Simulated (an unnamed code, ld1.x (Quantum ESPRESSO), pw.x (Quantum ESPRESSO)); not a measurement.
# Equation-of-state test of one TM potential (iridium (Ir))

ld1.x (Quantum ESPRESSO) 7.5 input, shortened:

```
&input
   title='Ir', zed=77., rel=1, dft='PW', iswitch=3,
   config='[Xe] 4f14 5d7 5f-2 6s2 6p0'
 /
 &inputp
   pseudotype=2, tm=.true., lloc=0,
   nlcc=.true., new_core_ps=.true., rcore=2.05
 /
4
6P  2  1   0.00   0.00  3.45  3.45  0.0
5D  3  2   7.00   0.00  1.95  1.95  0.0
5F  4  3  -2.00   0.50  3.10  3.10  0.0
6S  1  0   2.00   0.00  2.25  2.25  0.0
 &test
   configts(1)='5d7 6s2 6p0'
 /
```

Atomic tests: cutoffs needed: 40 Ry and 45 Ry (the cutoffs (Ry, on a coarse ladder) from which the occupation-weighted sum of valence levels, in a spherical-Bessel basis at the reference potential, stays within 10 and 1 mRy of its value at 400 Ry); ghost test: no extra level below or beside the all-electron valence levels (p, d, f, s tested) (spherical-Bessel basis up to 400 Ry, 20 bohr box); largest excitation error: -145 meV (all-electron minus pseudo) for 5d6 6s0 6p0, out of 7 test configurations.

Crystal test: sc Ir in pw.x 7.5, no spin, 13³ k-points, Fermi–Dirac smearing 0.01 Ry, cutoffs 55/220 Ry. The reference is all-electron LAPW (unnamed code) with the same functional, mesh and smearing; V0 and B0 come from Birch–Murnaghan fits to the pressures at five volumes. Errors are pseudo minus all-electron; Δ is the rms difference of the E(V) curves that follow from these fits, minima aligned, over ±6 % about the mean V0. Mesh and smearing are coarse, so the numbers serve the comparison and aren't converged zero-temperature values; the lattice is a test structure that the element need not adopt.

All-electron: a0 = 2.529 Å (V0 = 16.17 Å³/atom), B0 = 288.0 GPa.

How far does the potential miss the all-electron equation of state?

mean pressure error (GPa): +2.49; a0 (Å): 2.536; a0 error (%): +0.28; B0 error (%): -1.5; Δ (meV/atom): 8.5. The largest radius (3.45 bohr) exceeds half the bond length (2.38 bohr), so the spheres overlap, which is one possible source of error among others.

```tsv
V (Å³/atom)	P all-electron (GPa)	P pseudo (GPa)
15.253	19.40	22.27
15.655	10.09	12.77
16.056	2.06	4.55
16.457	-4.87	-2.57
16.859	-10.85	-8.73
```

At the middle volume, how do free energy and pressure move when the wave cutoff is lowered (ecutrho kept at four times it)?

```json
{"cutoff (Ry)": "25", "shift of F (meV/atom)": "+4214.3", "shift of P (GPa)": "-168.60"}
{"cutoff (Ry)": "33", "shift of F (meV/atom)": "+462.5", "shift of P (GPa)": "-30.46"}
{"cutoff (Ry)": "44", "shift of F (meV/atom)": "+5.8", "shift of P (GPa)": "-0.81"}
```

Input at the middle volume:

```
&control
  calculation='scf', prefix='x', pseudo_dir='./', outdir='./tmp', tstress=.true., disk_io='low'
/
&system
  ibrav=0, nat=1, ntyp=1, ecutwfc=55, ecutrho=220, nbnd=12,
  occupations='smearing', smearing='fd', degauss=0.01
/
&electrons
  conv_thr=1e-09, mixing_beta=0.4, electron_maxstep=70
/
ATOMIC_SPECIES
Ir 1.0 Ir.UPF
CELL_PARAMETERS angstrom
  2.52277849 0.00000000 0.00000000
  0.00000000 2.52277849 0.00000000
  0.00000000 0.00000000 2.52277849
ATOMIC_POSITIONS crystal
Ir 0.0000 0.0000 0.0000
K_POINTS automatic
13 13 13 0 0 0
```

```bash
pw.x < Ir.scf.in > Ir.scf.out
```

Lines of the output:

```
Message from routine setup:
     using ibrav=0 with symmetry is DISCOURAGED, use correct ibrav instead
     lattice parameter (alat)  =       4.7674  a.u.
     unit-cell volume          =     108.3513 (a.u.)^3
     number of electrons       =         9.00
     number of Kohn-Sham states=           12
     kinetic-energy cutoff     =      55.0000  Ry
     charge density cutoff     =     220.0000  Ry
     scf convergence threshold =      1.0E-09
     Exchange-correlation= PW
     number of k points=    84  Fermi-Dirac smearing, width (Ry)=  0.0100
     iteration #  1     ecut=    55.00 Ry     beta= 0.40
     total energy              =     -47.95387733 Ry
     estimated scf accuracy    <       0.00287754 Ry
     iteration #  2     ecut=    55.00 Ry     beta= 0.40
     total energy              =     -47.95396938 Ry
     estimated scf accuracy    <       0.00054667 Ry
     iteration #  3     ecut=    55.00 Ry     beta= 0.40
     total energy              =     -47.95397769 Ry
     estimated scf accuracy    <       0.00007410 Ry
     iteration #  4     ecut=    55.00 Ry     beta= 0.40
     total energy              =     -47.95397977 Ry
     estimated scf accuracy    <       0.00000026 Ry
     iteration #  5     ecut=    55.00 Ry     beta= 0.40
     total energy              =     -47.95397980 Ry
     estimated scf accuracy    <       0.00000005 Ry
     iteration #  6     ecut=    55.00 Ry     beta= 0.40
     the Fermi energy is    15.9673 ev
!    total energy              =     -47.95397981 Ry
     estimated scf accuracy    <          6.6E-11 Ry
     smearing contrib. (-TS)   =      -0.00657727 Ry
     The total energy is F=E-TS. E is the sum of the following terms:
     one-electron contribution =      13.48476571 Ry
     hartree contribution      =       3.15193178 Ry
     xc contribution           =     -16.37690026 Ry
     ewald contribution        =     -48.20719976 Ry
     convergence has been achieved in   6 iterations
          total   stress  (Ry/bohr**3)                   (kbar)     P=       45.46
```

The run at the middle volume (84 k-points, 6 iterations) took about 5.3 s on one core of a shared host (Neoverse-V2, 96 threads, 742 GiB, load 34).
